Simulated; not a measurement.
## Quadrupolar parameters in SnS₂ at a changed volume

The cell is an entry of the Crystallography Open Database (COD), relaxed with PBE at fixed cell and then changed (volume scaled by 0.96, ions relaxed).

```xyz
3
Lattice="3.5563 0.0000 0.0000 -1.7781 3.0798 0.0000 0.0000 0.0000 5.3862" Properties=species:S:1:pos:R:3 pbc="T T T"
Sn    0.0000    0.0000    0.0000
S     1.7781    1.0266    3.8965
S     0.0000    2.0532    1.4897
```

Atoms are numbered from 1 in the order listed; like atoms form one site, named after its first atom.

Computed with an electronic-structure code: DFT, PBE, plane waves and PAW, scalar-relativistic, 420 eV cutoff, Γ-centred 14×14×8 k-points, Fermi–Dirac smearing 0.02 eV.

C_Q = eQV_zz/h, which is 24.18 MHz for Q = 1 b and V_zz = 10²¹ V/m²; η = (V_xx − V_yy)/V_zz.

³³S: I = 3/2, Q = -69.40 mb. Nuclear quadrupole moments: year-2017 set (Pyykkö).

```tsv
site	atoms (order as listed)	first shell	V_zz (10²¹ V/m²)	η	C_Q (MHz)
Sn	1	6 S at 2.54 Å	0.51	0.00	–
S	2, 3	3 Sn at 2.54 Å	-2.52	0.00	4.23
```

An axis of threefold or higher order runs through Sn and S, so V_zz lies along it and η is zero.

Sn has no stable isotope with a ground-state quadrupole moment in the table, so no C_Q is given.

Without spin–orbit coupling (the program notes it for Sn) the gradients can shift by some per cent, and by up to a factor of two, as the program warns. At this changed cell the PBE pressure is 11 GPa.

Cost: the run behind this (3 atoms in its input) took 16 s of wall time on one thread of Intel Xeon 6975P-C (Granite Rapids), with a peak memory of 0.55 GiB. Launch command: `dft run input.yaml --threads 1 --pin off --max-ram 3072MiB --backend cpu --events-out ev --progress --plain --runs-dir out`. The host was shared with other jobs. The program was a development build.
